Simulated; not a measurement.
**What DFT gives for CdIn₂Se₄**

```
Se Cd In
1.0
     0.00000    5.82053    0.00000
     5.82053    0.00000    0.00000
     2.91026    2.91026   -5.95786
Se Cd In
4 1 2
Cartesian
  4.4818 4.2490 -4.3254
  1.3387 4.2490 -1.6325
  7.1593 7.3921 -4.3254
  4.4818 1.5715 -1.6325
  0.0000 0.0000 0.0000
  2.9103 5.8205 -2.9789
  2.9103 2.9103 0.0000
```

Method: PBE, no spin polarisation; PAW, plane waves to 420 eV, 5×5×5 Γ-centred mesh, gaussian occupations (width 0.0266 eV), atoms fixed.

Q: Which atom feels the largest force, and which way?

A: The largest is on Se1 (and as large on other atoms): 0.34 eV/Å, components (0.34, -0.01, -0.02). It makes 130° with the line to a nearest neighbour, In6 at 2.60 Å.

Q: What is the formation energy?

A: -0.57 eV an atom against the elements' usual phases (free molecules for gases, crystals otherwise, with no correction for O₂ or N₂), so it is bound against them; other compounds may still compete. Relaxing would lower it.

Q: Is there a gap, and of what kind?

A: The gap is 0.94 eV, direct at the points sampled. A semilocal functional usually gives too small a gap.

Q: Which orbitals make up the band edges?

A: Within 0.7 eV of the edges, the states project mainly on Se p (91 %) below the gap and on Se p (44 %) and In s (30 %) above it.

Origin: a known structure type with other elements, at an estimated volume, so it need not be a known compound.

Run time: the run behind this (7 atoms in its input) needed 2.8 min of wall time on one thread (processor not recorded). The program was a development build.
